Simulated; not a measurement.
Level of theory: DFT PBE, scalar-relativistic, plane waves, PAW. Settings: cutoff 420 eV, Γ-centred meshes spaced at most about 0.3 Å⁻¹, and about 0.25 Å⁻¹ or finer for metals (2π included), Gaussian smearing. No spin polarisation.

These are static total energies at zero pressure.

Question: Order these relaxed structures of LuAg₃Te₃ by energy, lowest first, with the energy over the lowest of them.
A.

Space group P6/mmm (No. 191). a = 5.827 Å, b = 5.827 Å, c = 5.947 Å, α = 90.00°, β = 90.00°, γ = 120.00°
| atom | site | symmetry | x | y | z |
| --- | --- | --- | --- | --- | --- |
| Lu | 1a | 6/mmm | 0.0000 | 0.0000 | 0.0000 |
| Ag | 3g | mmm | 0.5000 | 0.0000 | 0.5000 |
| Te | 2c | -6m2 | 0.3333 | 0.6667 | 0.0000 |
| Te | 1b | 6/mmm | 0.0000 | 0.0000 | 0.5000 |

B.

Space group I4mm (No. 107). a = 5.462 Å, b = 5.462 Å, c = 14.994 Å, α = 90.00°, β = 90.00°, γ = 90.00°
| atom | site | symmetry | x | y | z |
| --- | --- | --- | --- | --- | --- |
| Lu | 2a | 4mm | 0.5000 | 0.5000 | 0.4014 |
| Ag | 4b | 2mm. | 0.0000 | 0.5000 | 0.0193 |
| Ag | 2a | 4mm | 0.0000 | 0.0000 | 0.4063 |
| Te | 2a | 4mm | 0.0000 | 0.0000 | 0.0966 |
| Te | 4b | 2mm. | 0.5000 | 0.0000 | 0.3294 |

C.

Space group P-6m2 (No. 187). a = 7.287 Å, b = 7.287 Å, c = 4.065 Å, α = 90.00°, β = 90.00°, γ = 120.00°
```
atom  site  symmetry       x       y       z
  Lu    1e      -6m2  0.6667  0.3333  0.0000
  Ag    3j       mm2  0.2024  0.7976  0.0000
  Te    3k       mm2  0.8412  0.1588  0.5000
```

Answer: B (0 meV/atom), A (91 meV/atom), C (140 meV/atom). Counting Te atoms around Ag and Lu (those within 1.25 times the shortest such distance or 1.15 times the sum of covalent radii; a plus sign parts nearer from farther groups; a slash parts the counts of unlike sites): B has Lu 5, Ag 3/4; A has Lu 2+6, Ag 2+4; C has Lu 6, Ag 4. All come from invented guesses.

No dispersion correction is applied, so the spacing and binding between layers, chains or molecules are poorly described (I4mm), and this can change margins and order among such cells. These runs have no spin–orbit coupling, which can matter for Te. Cells relaxed within their symmetry can be saddle points. Some types were kept out of the candidates beforehand, so the set may lack a known form.
